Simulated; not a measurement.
Theory: DFT PBE, scalar-relativistic, plane waves, PAW. All cells share a 420 eV cutoff and Γ-centred k meshes spaced at most about 0.3 Å⁻¹ (about 0.25 or finer for metals, 2π included). Spin is collinear in cells that carry moments; the others ran without spin or lost their moments.

All energies are static (0 K, no zero-point motion).

Two relaxed structures of CoSi3Ru2:

A. (parallel moments up to 0.6 μB)

```
Si Co Ru
1.0
     4.08789    0.00000    0.00000
    -2.04395    3.54022    0.00000
     0.00000    0.00000    5.06063
Si Co Ru
3 1 2
Direct
  0.66667 0.33333 0.65281
  0.00000 0.00000 0.00000
  0.33333 0.66667 0.34719
  0.00000 0.00000 0.50000
  0.66667 0.33333 0.16702
  0.33333 0.66667 0.83298
```

B. (no moments)

```
Co Si Ru
1.0
     2.91683    0.00000    0.00000
     0.00000    2.91683    0.00000
     0.00000    0.00000    8.49687
Co Si Ru
1 3 2
Direct
  0.00000 0.00000 0.00000
  0.50000 0.50000 0.84697
  0.50000 0.50000 0.15303
  0.50000 0.50000 0.50000
  0.00000 0.00000 0.67387
  0.00000 0.00000 0.32613
```

Question: Which placement of the atoms is lower in energy, and by how much?

Answer: B is lower, by 59 meV/atom. The two share one framework of sites and differ in which element sits where. A has space group P-3m1 (No. 164), 12.2 Å³/atom and no gap on its mesh; B has space group P4/mmm (No. 123), 12.0 Å³/atom and no gap. Counting Si atoms around Co and Ru (those within 1.25 times the shortest such distance or 1.15 times the sum of covalent radii), A and B both have Co 8, Ru 8. Their magnetic states differ too. In A, Si on a site of symmetry 3m is surrounded by 5 Ru at 2.46–2.60 Å, 3 Co at 2.48 Å and 6 Si at 2.82–2.94 Å; Co has 8 Si at 2.48–2.53 Å and 6 Ru at 2.90 Å; around Ru lie 8 Si at 2.46–2.60 Å, 3 Co at 2.90 Å and 3 Ru at 2.90 Å; 1 more site not described. In B, around Co lie 8 Si at 2.44 Å, 2 Ru at 2.77 Å and 4 Co at 2.92 Å; around Si on a site of symmetry 4mm lie 4 Co at 2.44 Å, 4 Ru at 2.53 Å, 1 Si at 2.60 Å and 5 Si at 2.92–2.95 Å; Ru has 8 Si at 2.53–2.54 Å, 1 Co at 2.77 Å and 5 Ru at 2.92–2.95 Å; 1 more site not described. Both come from invented guesses. Shaken at random and relaxed again, B came back. Checks on B: no imaginary mode at Γ (other wave vectors untested).

The magnetic state reached may not be the lowest. Cells without such a test can be saddle points.
